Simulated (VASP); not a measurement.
# BN, energy and pressure at two fixed cells: which settings are enough?

BN, R3m (no. 160), 2 atoms in the cell. OptPBE-vdW; PAW potentials N, B (PBE set). VASP 6.6.1.

Wanted: energy difference within 1 meV/atom; pressure within 0.1 GPa; forces within 0.005 eV/Å; gap on the mesh within 0.01 eV.

Second cell: the displaced cell, volume scaled by 1.03.

The series start from ENCUT (eV): 520; k mesh: 8 x 8 x 8; PREC and ADDGRID: Accurate; LASPH: yes; EDIFF (eV): 1e-7; ALGO and mixing: Normal; LREAL: no; GGA_COMPAT: no. Each series keeps the choices made before it, and each single choice may use up half of a tolerance. Times cover all steps of a run.

## ENCUT (eV)

| ENCUT (eV) | Energy difference (meV/atom) | Pressure (GPa) | Forces, largest deviation (eV/Å) | Gap on the mesh (eV) | Time (s) |
|---|---|---|---|---|---|
| 300 | -0.1 | -32.58 | 0.0377 | 4.275 | 16 |
| 350 | 1.7 | -13.98 | 0.0095 | 4.371 | 17 |
| 400 | 1.2 | -2.91 | 0.0040 | 4.356 | 24 |
| 450 | 2.2 | 2.18 | 0.0027 | 4.402 | 27 |
| 520 | 2.0 | 3.34 | 0.0009 | 4.404 | 40 |
| 600 | 2.1 | 3.01 | 0.0014 | 4.405 | 44 |
| 700 | 2.2 | 3.02 | 0.0007 | 4.404 | 56 |
| 800 | 2.1 | 3.31 | 0.0003 | 4.403 | 54 |
| 900 | 2.1 | 3.49 | 0.0001 | 4.403 | 85 |
| 1000 | 2.1 | 3.52 | 0.0001 | 4.403 | 85 |
| 1200 (reference) | 2.1 | 3.49 | 0.0000 | 4.403 | 103 |

Chosen: 900, the loosest value from which every tighter one stays within half of the tolerance.

## k mesh

| k mesh | Energy difference (meV/atom) | Pressure (GPa) | Forces, largest deviation (eV/Å) | Gap on the mesh (eV) | Time (s) |
|---|---|---|---|---|---|
| 4 x 4 x 4 | 1.4 | 4.12 | 0.0072 | 4.379 | 79 |
| 6 x 6 x 6 | 2.1 | 3.52 | 0.0006 | 4.401 | 80 |
| 8 x 8 x 8 | 2.1 | 3.49 | 0.0001 | 4.403 | 85 |
| 12 x 12 x 12 | 2.1 | 3.48 | 0.0000 | 4.403 | 100 |
| 14 x 14 x 14 (reference) | 2.1 | 3.49 | 0.0000 | 4.403 | 106 |

Chosen: 6 x 6 x 6.

## PREC and ADDGRID

| PREC and ADDGRID | Energy difference (meV/atom) | Pressure (GPa) | Forces, largest deviation (eV/Å) | Gap on the mesh (eV) | Time (s) |
|---|---|---|---|---|---|
| Low | 2.1 | 3.52 | 0.0001 | 4.401 | 7.1 |
| Normal | 2.1 | 3.52 | 0.0000 | 4.401 | 28 |
| Accurate | 2.1 | 3.52 | 0.0000 | 4.401 | 80 |
| Accurate, ADDGRID (reference) | 2.1 | 3.52 | 0.0000 | 4.401 | 91 |

Chosen: Low.

## LASPH

| LASPH | Energy difference (meV/atom) | Pressure (GPa) | Forces, largest deviation (eV/Å) | Gap on the mesh (eV) | Time (s) |
|---|---|---|---|---|---|
| no | 2.1 | 3.52 | 0.0019 | 4.401 | 6.7 |
| yes (reference) | 2.1 | 3.52 | 0.0000 | 4.401 | 7.1 |

Chosen: no.

## EDIFF (eV)

| EDIFF (eV) | Energy difference (meV/atom) | Pressure (GPa) | Forces, largest deviation (eV/Å) | Gap on the mesh (eV) | Time (s) |
|---|---|---|---|---|---|
| 0.0001 | 2.1 | 3.56 | 0.0001 | 4.401 | 6.3 |
| 1e-5 | 2.1 | 3.57 | 0.0001 | 4.401 | 5.5 |
| 1e-6 | 2.1 | 3.52 | 0.0001 | 4.401 | 6.1 |
| 1e-7 | 2.1 | 3.52 | 0.0000 | 4.401 | 6.7 |
| 1e-8 (reference) | 2.1 | 3.51 | 0.0000 | 4.401 | 6.6 |

Chosen: 1e-6.

## ALGO and mixing

| ALGO and mixing | Energy difference (meV/atom) | Pressure (GPa) | Forces, largest deviation (eV/Å) | Gap on the mesh (eV) | Time (s) |
|---|---|---|---|---|---|
| Normal | 2.1 | 3.52 | 0.0000 | 4.401 | 6.1 |
| Fast | 2.1 | 3.52 | 0.0001 | 4.401 | 7.2 |
| All | 2.1 | 3.52 | 0.0001 | 4.401 | 9.2 |
| Damped, TIME 0.4 | 2.1 | 3.50 | 0.0000 | 4.401 | 8.7 |

Chosen: Normal; no other choice that stays within half of the tolerance saves 30 % of the time.

## LREAL

| LREAL | Energy difference (meV/atom) | Pressure (GPa) | Forces, largest deviation (eV/Å) | Gap on the mesh (eV) | Time (s) |
|---|---|---|---|---|---|
| no | 2.1 | 3.52 | 0.0000 | 4.401 | 6.1 |
| Auto | 3.3 | 4.64 | 0.0189 | 4.401 | 6.4 |

Chosen: no.

## GGA_COMPAT

| GGA_COMPAT | Energy difference (meV/atom) | Pressure (GPa) | Forces, largest deviation (eV/Å) | Gap on the mesh (eV) | Time (s) |
|---|---|---|---|---|---|
| no | 2.1 | 3.52 | 0.0000 | 4.401 | 6.1 |
| yes | 2.1 | 3.52 | 0.0000 | 4.401 | 6.2 |

Chosen: no.

## All choices together

| Input | Energy difference (meV/atom) | Pressure (GPa) | Forces, largest deviation (eV/Å) | Gap on the mesh (eV) | Time (s) |
|---|---|---|---|---|---|
| program defaults, coarse mesh (naive) | 0.8 | -2.87 | 0.0031 | 4.354 | 9.6 |
| chosen settings | 2.1 | 3.52 | 0.0011 | 4.401 | 6.1 |
| reference settings throughout | 2.1 | 3.49 | 0.0000 | 4.403 | 177 |

The tolerance is met.

Values of the reference run: Forces: 0.7606, 0.7606, 0.7606, -0.7606, -0.7606, -0.7606 eV/Å.

## The input

INCAR:
```
SYSTEM = BN
AGGAC    = 0.0          
ALGO     = Normal         ! electronic algorithm
EDIFF    = 1E-6           ! SCF threshold, eV
ENCUT    = 900            ! plane-wave cutoff, eV
GGA      = OR             ! functional
GGA_COMPAT= .False.      
ISIF     = 2              ! what is computed and relaxed
ISMEAR   = 0              ! smearing method
KPAR     = 4            
LASPH    = .False.        ! aspherical terms in the spheres
LCHARG   = .False.        ! write CHGCAR
LREAL    = .False.        ! projectors in reciprocal space
LUSE_VDW = .True.       
LWAVE    = .False.        ! write WAVECAR
NBANDS   = 11             ! bands
NELM     = 150            ! most SCF steps
PREC     = Low            ! precision mode
SIGMA    = 0.02           ! smearing width, eV
```

KPOINTS:
```
Automatic mesh
0
Gamma
  6 6 6
  0 0 0
```

POSCAR.step1:
```
BN
1.0
    0.0000000000      1.8309526724      1.8309526724
    1.8309526724      0.0000000000      1.8309526724
    1.8309526724      1.8309526724      0.0000000000
N B
1 1
Direct
    0.2500000000      0.2500000000      0.2500000000
    0.0079612500      0.0079612500      0.0079612500
```

POSCAR.step2:
```
BN
1.0
    0.0000000000      1.8130010000      1.8130010000
    1.8130010000      0.0000000000      1.8130010000
    1.8130010000      1.8130010000      0.0000000000
N B
1 1
Direct
    0.2500000000      0.2500000000      0.2500000000
    0.0079612500      0.0079612500      0.0079612500
```

Commands (each step's output is kept before the next begins):
```
cat potpaw_PBE.64/N/POTCAR potpaw_PBE.64/B/POTCAR > POTCAR
cp POSCAR.step1 POSCAR
mpirun -np 4 vasp_std > vasp.out
rm WAVECAR CHG
cp POSCAR.step2 POSCAR
mpirun -np 4 vasp_std > vasp.out
```

Limits: One atom is displaced by 0.05 Å on purpose; pressure, forces and gap belong to that cell (POSCAR.step2), and the energy difference is that of POSCAR.step1 less this one; the gap is that of the mesh's own k points, so odd and even meshes can disagree.

The chosen input took VASP 6.6.1 6.1 s on 4 cores (Intel Xeon Platinum 8259CL @ 2.50GHz (Skylake/Cascade Lake)), a shared host.

## An input that fails: AGGAC

It runs to its end, but against the unchanged starting input it is off by 9.6 meV/atom in the energy difference, 8.75 GPa in the pressure, 0.0115 eV/Å in the forces, 0.596 eV in the gap on the mesh.

Changes against the starting input:
```
(all steps)
- AGGAC = 0.0
+ AGGAC = 1.0
```
